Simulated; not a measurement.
The calculation used DFT PBE, scalar-relativistic, plane waves, PAW. Plane waves to 420 eV, a 12×12×2 mesh through Γ for the 8-atom cell and 0.02 eV Gaussian smearing; no spin polarisation.

Energies over the elements count from the elements' standard structures at the same level, with no fitted energy shifts.

Task: Suggest a trial structure for a hexagonal semiconductor made of Al and As, with a gap near 1.7 eV, a formation energy near −0.49 eV/atom and about 23 Å³ per atom, in a cell of 8 atoms.

Result: AlAs, space group P6_3mc (No. 186). Around Al on its first site lie 4 As at 2.48 Å; Al on its second site has 4 As at 2.48–2.49 Å; As on its first site has 4 Al at 2.48 Å; around As on its second site lie 4 Al at 2.48–2.49 Å.

```
Al As
1.0
     4.04568    0.00000    0.00000
    -2.02284    3.50366    0.00000
     0.00000    0.00000   13.25619
Al As
4 4
Direct
  0.00000 0.00000 0.09365
  0.00000 0.00000 0.59365
  0.33333 0.66667 0.34373
  0.66667 0.33333 0.84373
  0.00000 0.00000 0.40663
  0.00000 0.00000 0.90663
  0.33333 0.66667 0.15599
  0.66667 0.33333 0.65599
```

- Volume per atom: 23.49 Å³
- Density: 3.60 g/cm³
- Formation energy: −0.486 eV/atom
- Gap on the 12×12×2 mesh of the 8-atom cell: 1.66 eV

The cell was found from a structure generator's guess, not taken from experiment. The answer needn't be unique; the calculation gave this one.

Kohn–Sham gaps at this level usually fall short of measured ones. The reference form of As is held partly by dispersion forces, which this level lacks. Symmetry constrained the relaxation, so the result can be a saddle point.

Wall time of the runs with 8 atoms in the input, where recorded: PBE single point, 2.2 s; PBE cell relaxation, 16 s. They ran on 4 threads of Arm Neoverse V1. Launch command: `dft run input.yaml --threads 4 --pin off --max-ram 8192MiB --backend cpu --events-out ev --progress --plain --runs-dir out`. This isn't a like-for-like benchmark. The hosts were shared with other jobs. The program was a development build.
